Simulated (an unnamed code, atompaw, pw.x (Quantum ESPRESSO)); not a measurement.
What a changed setting does to a pw.x run (sc Pb)

Potential: PAW, atompaw 4.2.0.5, PBE; core [Kr] 4d10 4f14, reference 5s2 5p6 5d10 6s2 6p2; waves: 5s (bound): rc 1.60 bohr; 6s (bound): rc 1.25 bohr; 5p (bound): rc 1.45 bohr; 6p (bound): rc 1.65 bohr; 5d (bound): rc 2.40 bohr; 5d channel at -1.1 Ry: rc 2.40 bohr; local part: troulliermartins scheme with l = 3 at 0 Ry, radius 2.15 bohr; core correction: smooth core density matched at 2.15 bohr; augmentation: gaussian compensation charge, radius 2.25 bohr; PAW radius 2.40 bohr; waves and projectors: modrrkj vanderbiltortho.

The reference run (k-mesh 10³, cutoffs 110/900 Ry, Fermi–Dirac 0.01 Ry, mixing_beta 0.4, conv_thr 1e-9, no spin) gives -0.49 GPa at 34.553 Å³/atom, where all-electron LAPW gives -0.11 GPa. This run, with its own iteration cap, changes ecutwfc to 8, a wrong or extreme entry chosen on purpose.

```
&control
  calculation='scf', prefix='x', pseudo_dir='./', outdir='./tmp', tstress=.true., disk_io='none'
/
&system
  ibrav=0, nat=1, ntyp=1, ecutwfc=8, ecutrho=900, nbnd=20,
  occupations='smearing', smearing='fd', degauss=0.01
/
&electrons
  conv_thr=1e-09, mixing_beta=0.4, electron_maxstep=70
/
ATOMIC_SPECIES
Pb 1.0 Pb.UPF
CELL_PARAMETERS angstrom
  3.25708121 0.00000000 0.00000000
  0.00000000 3.25708121 0.00000000
  0.00000000 0.00000000 3.25708121
ATOMIC_POSITIONS crystal
Pb 0.0000 0.0000 0.0000
K_POINTS automatic
10 10 10 0 0 0
```

```bash
pw.x < Pb.scf.in > Pb.scf.out
```

Problem. How does the run end?

Solution. It converges in 13 iterations; the free energy moves by +426.37 eV/atom and the pressure by -2594.72 GPa. The result is not a property of the crystal.

```
Message from routine setup:
     using ibrav=0 with symmetry is DISCOURAGED, use correct ibrav instead
     lattice parameter (alat)  =       6.1550  a.u.
     unit-cell volume          =     233.1752 (a.u.)^3
     number of electrons       =        22.00
     number of Kohn-Sham states=           20
     kinetic-energy cutoff     =       8.0000  Ry
     charge density cutoff     =     900.0000  Ry
     scf convergence threshold =      1.0E-09
     Exchange-correlation= SLA PW PBX PBC
     number of k points=    56  Fermi-Dirac smearing, width (Ry)=  0.0100
     iteration #  1     ecut=     8.00 Ry     beta= 0.40
     total energy              =   -1087.15644179 Ry
     estimated scf accuracy    <      13.01358071 Ry
     iteration #  2     ecut=     8.00 Ry     beta= 0.40
     total energy              =   -1085.34759231 Ry
     estimated scf accuracy    <       3.09835505 Ry
     iteration #  3     ecut=     8.00 Ry     beta= 0.40
     total energy              =   -1085.52765221 Ry
     estimated scf accuracy    <       0.05565154 Ry
     [... 7 iterations left out ...]
     iteration # 11     ecut=     8.00 Ry     beta= 0.40
     total energy              =   -1085.53465442 Ry
     estimated scf accuracy    <       0.00000004 Ry
     iteration # 12     ecut=     8.00 Ry     beta= 0.40
     total energy              =   -1085.53465555 Ry
     estimated scf accuracy    <       0.00000003 Ry
     iteration # 13     ecut=     8.00 Ry     beta= 0.40
     the Fermi energy is    15.6873 ev
!    total energy              =   -1085.53465613 Ry
     estimated scf accuracy    <          1.6E-10 Ry
     smearing contrib. (-TS)   =      -0.00238308 Ry
     The total energy is F=E-TS. E is the sum of the following terms:
     one-electron contribution =    -178.88096881 Ry
     hartree contribution      =      94.54656875 Ry
     xc contribution           =     -28.32325786 Ry
     ewald contribution        =    -223.11192317 Ry
     one-center paw contrib.   =    -749.76269197 Ry
     convergence has been achieved in  13 iterations
          total   stress  (Ry/bohr**3)                   (kbar)     P=   -25952.12
     Message from routine punch:
     Nothing written, as per user request (disk_io='none')
```

The run took about 19 s on one core of a shared host (Intel(R) Xeon(R) Platinum 8488C, 96 threads, 744 GiB, load 39).

Quantum ESPRESSO was version 7.5.
